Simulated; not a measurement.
A generator proposed this cell of Ga₅BSb₆.

```
Ga B Sb
1.0
     4.04616    0.00000    0.00000
     0.00000    4.04616    0.00000
     0.00000    0.00000   17.16639
Ga B Sb
5 1 6
Direct
  0.00000 0.00000 0.83333
  0.00000 0.00000 0.16667
  0.50000 0.50000 0.33333
  0.00000 0.00000 0.50000
  0.50000 0.50000 0.66667
  0.50000 0.50000 0.00000
  0.50000 0.00000 0.08333
  0.00000 0.50000 0.25000
  0.50000 0.00000 0.41667
  0.00000 0.50000 0.58333
  0.50000 0.00000 0.75000
  0.00000 0.50000 0.91667
```

Method: DFT PBE, scalar-relativistic, plane waves, PAW. Plane waves to 420 eV, a k mesh through Γ of 4×4×1 on the computed 12-atom cell and Gaussian smearing (0.10 eV); no spin polarisation.

The zero of energy is the elements' standard structures at the same level; no fitted shifts are applied.

**Question.** How far from equilibrium is it?

**Answer.** The pressure is 14.4 GPa (the mean over three directions, positive in compression), the largest force is 3.04 eV/Å, and the energy is +0.28 eV/atom against the elements. The shortest distance is 2.48 Å.

**Question.** How much does it gain on relaxing, and where does it end?

**Answer.** Relaxing gains about 0.27 eV/atom (the start's value is from the coarse mesh, so the gain is rough) in 12 ionic steps and ends at 0.00 eV/atom on the finer mesh. The symmetry stays P-4m2 (No. 115). The volume per atom grows by 18.8 %, from 23.4 to 27.8 Å³. The shortest distance goes from 2.48 Å (B–Sb and Ga–Sb) to 2.46 Å (B–Sb). Conventional cell: a = 4.265 Å, c = 18.349 Å. Ga on a site of symmetry 2mm has 4 Sb at 2.66 Å; B has 4 Sb at 2.46 Å; around Sb on its first site lie 2 B at 2.46 Å and 2 Ga at 2.66 Å; 4 more sites not described.

The last run used a 10×10×2 mesh (in the run's order of axes) for its 12-atom cell and Gaussian smearing of 0.10 eV. These runs have no spin–orbit coupling, which can matter for Sb. The relaxation can't lower the symmetry of the start. A structure relaxed within its symmetry needn't be a true minimum.

Wall times with 12 atoms in the input, where recorded: PBE single point, 11 s; PBE cell relaxation (2 runs), 71 s to 11 min each. They ran on one thread of Intel Xeon Platinum 8488C (Sapphire Rapids). Launch command: `dft run input.yaml --threads 1 --pin off --max-ram 2560MiB --backend cpu --events-out ev --progress --plain --runs-dir out`. This isn't a like-for-like benchmark. The hosts were shared, so the times are rough. The program was a development build.
